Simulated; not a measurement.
A Si vacancy in chalcopyrite ZnSiP2, 63 atoms, charge −4

These are results of an electronic-structure code, DFT, PBEsol, PAW, plane waves, not measurements.

Command:

```sh
dft run in.yaml --threads 8 --pin off --max-ram 118750MiB --runs-dir r --events-out ev --progress --plain --backend cuda --devices 0,
```

The input less its lattice and atoms:

```yaml
crystal:
  symmetry: { detect: false }
kpoints:
  mp_grid: { grid: [1, 1, 1], shift: [0.25, 0.25, 0.25] }
hamiltonian:
  xc: pbesol
total_charge: -4
scf:
  occupations: { method: fermi_dirac, width: 0.01 }
relax:
  f_tol: 0.03
  max_steps: 80
  escape_saddle: false
  adjacent_minimum: "off"
output:
  forces: true
  eigenvalues: true
  populations: true
  charged_corrections: { epsilon: 11 }
```

Start:

```xyz
63
Lattice="10.7046 -0.0001 0.0000 -0.0001 10.7046 0.0000 0.0000 0.0000 10.4452" Properties=species:S:1:pos:R:3 pbc="T T T"
Zn    0.0165   10.6748   10.4304
Zn   10.7013    5.3335   10.4372
Zn    5.3678    0.0317   10.4268
Zn    5.3450    5.3644   10.4206
Zn    0.0323    2.6844    2.5728
Zn    0.0248    8.0171    2.6094
Zn    5.3715    2.6921    2.6134
Zn    5.3477    8.0239    2.5770
Zn    2.6936    0.0176    7.8547
Zn    2.6696    5.3111    7.8072
Zn    8.0158   10.6952    7.8448
Zn    8.0511    5.3648    7.7960
Zn    2.6717    2.6809    5.2264
Zn    2.6787    8.0138    5.2521
Zn    8.0663    2.6924    5.2144
Zn    8.0380    8.0516    5.2255
Si   10.7029    0.0077    5.2165
Si   10.6892    5.3649    5.2420
Si    5.3965   10.6986    5.2132
Si    2.6777    0.0217    2.6404
Si    2.7018    5.3478    2.6051
Si    8.0116   10.6976    2.6230
Si    8.0610    5.3549    2.6030
Si    2.6713    2.6753   10.4344
Si    2.6633    7.9842   10.4299
Si    8.0302    2.6766   10.4215
Si    8.0070    7.9914   10.4134
Si    0.0405    2.6594    7.8440
Si   10.6993    8.0207    7.8410
Si    5.3471    2.6440    7.8568
Si    5.3364    7.9853    7.8560
P     1.4028    1.3411    1.3286
P     1.4248    6.7257    1.2805
P     6.7775    1.3404    1.3192
P     6.7539    6.7290    1.3274
P     1.2949    1.3269    6.5049
P     1.2523    6.7153    6.5071
P     6.6047    1.3221    6.5189
P     6.5760    6.6643    6.5344
P     3.9371    4.0140    1.3234
P     3.9547    9.3959    1.2969
P     9.3072    4.0279    1.3204
P     9.3225    9.3562    1.3123
P     4.0064    1.2856    3.9152
P     4.0130    6.5862    3.9429
P     9.3476    1.2492    3.9279
P     9.3691    6.6498    3.9184
P     1.3088    4.1038    3.9044
P     1.3418    9.4560    3.9008
P     6.7027    4.1021    3.9557
P     6.7090    9.4395    3.9083
P     1.3286    3.9449    9.1425
P     1.3140    9.2660    9.1180
P     6.6843    3.9669    9.1228
P     6.7030    9.2755    9.1242
P     4.0990    4.0285    6.5495
P     4.0936    9.3788    6.5170
P     9.4499    4.0485    6.5384
P     9.4493    9.3913    6.5670
P     4.0107    1.4176    9.1246
P     3.9828    6.7851    9.1231
P     9.3375    1.4249    9.1297
P     9.3656    6.7537    9.1606
```

Steps:

| step | energy less the first (eV) | largest force component (eV/Å) |
| --- | --- | --- |
| start | 0.000 | 1.666 |
| 1 | -1.405 | 0.654 |
| 2 | -1.652 | 0.256 |
| 3 | -1.707 | 0.042 |
| 4 | -1.709 | 0.012 |

A structure on the way, about -1.65 eV from the start:

```
Zn Si P
1.0
    10.70463   -0.00005   -0.00001
    -0.00005   10.70463   -0.00001
    -0.00001   -0.00001   10.44518
Zn Si P
16 15 32
Direct
  0.00021 0.00010 0.00173
  0.00043 0.50344 0.99073
  0.50049 0.99852 0.01063
  0.49955 0.49905 0.99894
  0.99953 0.25411 0.25316
  0.00351 0.74927 0.25051
  0.51263 0.26295 0.26107
  0.49225 0.73678 0.25796
  0.25292 0.00209 0.75050
  0.26007 0.49142 0.74297
  0.74837 0.99532 0.74898
  0.73708 0.50650 0.73799
  0.26046 0.26066 0.51276
  0.25541 0.74131 0.49291
  0.74131 0.25845 0.49113
  0.73512 0.73842 0.50774
  0.00033 0.00104 0.50192
  0.00054 0.50025 0.49671
  0.49969 0.99996 0.50153
  0.25311 0.00356 0.25432
  0.25568 0.51459 0.25641
  0.74900 0.00022 0.25250
  0.75091 0.49099 0.25019
  0.25274 0.25278 0.00473
  0.25147 0.75042 0.99664
  0.75100 0.25070 0.99770
  0.74940 0.74910 0.99844
  0.00010 0.25285 0.74769
  0.99859 0.75033 0.74510
  0.48865 0.25001 0.74684
  0.51065 0.74485 0.74175
  0.13226 0.12680 0.12798
  0.13104 0.62446 0.11862
  0.63454 0.12822 0.12790
  0.63560 0.62273 0.12480
  0.11870 0.12706 0.62420
  0.11834 0.62243 0.62559
  0.61679 0.12477 0.62705
  0.59491 0.61046 0.60768
  0.36750 0.37712 0.13079
  0.36538 0.87196 0.13013
  0.87311 0.37551 0.11582
  0.86681 0.87395 0.12558
  0.37730 0.12319 0.37715
  0.38424 0.60156 0.39002
  0.87392 0.11825 0.37773
  0.87406 0.61806 0.37203
  0.13036 0.38473 0.37455
  0.12638 0.88525 0.37744
  0.62193 0.40534 0.38506
  0.62216 0.88033 0.37390
  0.12766 0.36614 0.87335
  0.12330 0.86863 0.87192
  0.62304 0.36303 0.87143
  0.62065 0.86866 0.87959
  0.40326 0.38414 0.61722
  0.38189 0.87313 0.62606
  0.88029 0.37486 0.62308
  0.87839 0.87110 0.61718
  0.37591 0.12884 0.88517
  0.37685 0.63448 0.87113
  0.87587 0.13100 0.87184
  0.87130 0.63295 0.86735
```

End:

```xyz
63
Lattice="10.7046 -0.0001 0.0000 -0.0001 10.7046 0.0000 0.0000 0.0000 10.4452" Properties=species:S:1:pos:R:3 pbc="T T T"
Zn    0.0039    0.0056    0.0074
Zn    0.0038    5.3685   10.3748
Zn    5.3614   10.6940    0.0733
Zn    5.3495    5.3499    0.0002
Zn    0.0143    2.6988    2.6426
Zn    0.0173    8.0187    2.6288
Zn    5.4649    2.8160    2.7130
Zn    5.2745    7.9013    2.6867
Zn    2.7018    0.0040    7.8246
Zn    2.7942    5.2639    7.7682
Zn    8.0118   10.6825    7.8193
Zn    7.8859    5.4246    7.7370
Zn    2.7793    2.7929    5.3325
Zn    2.7329    7.9534    5.1498
Zn    7.9384    2.7659    5.1413
Zn    7.9028    7.9179    5.3051
Si    0.0033    0.0072    5.2301
Si    0.0015    5.3582    5.2156
Si    5.3579    0.0031    5.2174
Si    2.7100    0.0272    2.6381
Si    2.7235    5.4984    2.6786
Si    8.0204    0.0010    2.6232
Si    8.0265    5.2528    2.6345
Si    2.7056    2.6979    0.0265
Si    2.6836    8.0261   10.4242
Si    8.0359    2.6867   10.4288
Si    8.0184    8.0226   10.4354
Si    0.0048    2.6980    7.8121
Si   10.6959    8.0166    7.8038
Si    5.2455    2.6930    7.7987
Si    5.4636    7.9656    7.7469
P     1.4275    1.3456    1.3213
P     1.3926    6.6915    1.2598
P     6.7777    1.3693    1.3328
P     6.8004    6.6663    1.3201
P     1.2753    1.3570    6.5071
P     1.2811    6.6677    6.5351
P     6.5967    1.3482    6.5296
P     6.3699    6.5190    6.3498
P     3.9228    4.0456    1.3543
P     3.9286    9.3371    1.3354
P     9.3392    4.0107    1.2536
P     9.2839    9.3579    1.3091
P     4.0371    1.3117    3.9256
P     4.1111    6.4450    4.0655
P     9.3473    1.2669    3.9356
P     9.3499    6.6044    3.9092
P     1.3736    4.1228    3.9245
P     1.3551    9.4652    3.9271
P     6.6319    4.3259    4.0361
P     6.6725    9.4189    3.9026
P     1.3657    3.9306    9.1156
P     1.3258    9.2864    9.1134
P     6.6657    3.9019    9.1123
P     6.6622    9.2955    9.1582
P     4.3163    4.1272    6.4423
P     4.1086    9.3480    6.5205
P     9.4176    4.0261    6.5240
P     9.4207    9.3332    6.4819
P     4.0210    1.3825    9.1989
P     4.0346    6.7911    9.1086
P     9.3681    1.4118    9.1164
P     9.3259    6.7597    9.0885
```

The run converged.

Time: 6 s of wall time on one NVIDIA GB300 with 8 processor threads, on a host shared with other runs; peak host memory 1.9 GiB.

(1) How much energy did the relaxation gain, and which atom moved most?

Answers

(1) 1.71 eV in 4 steps, from a start with small random displacements; atom 39 (P) moved 0.31 Å, the median atom 0.05 Å (drift of the whole cell removed).
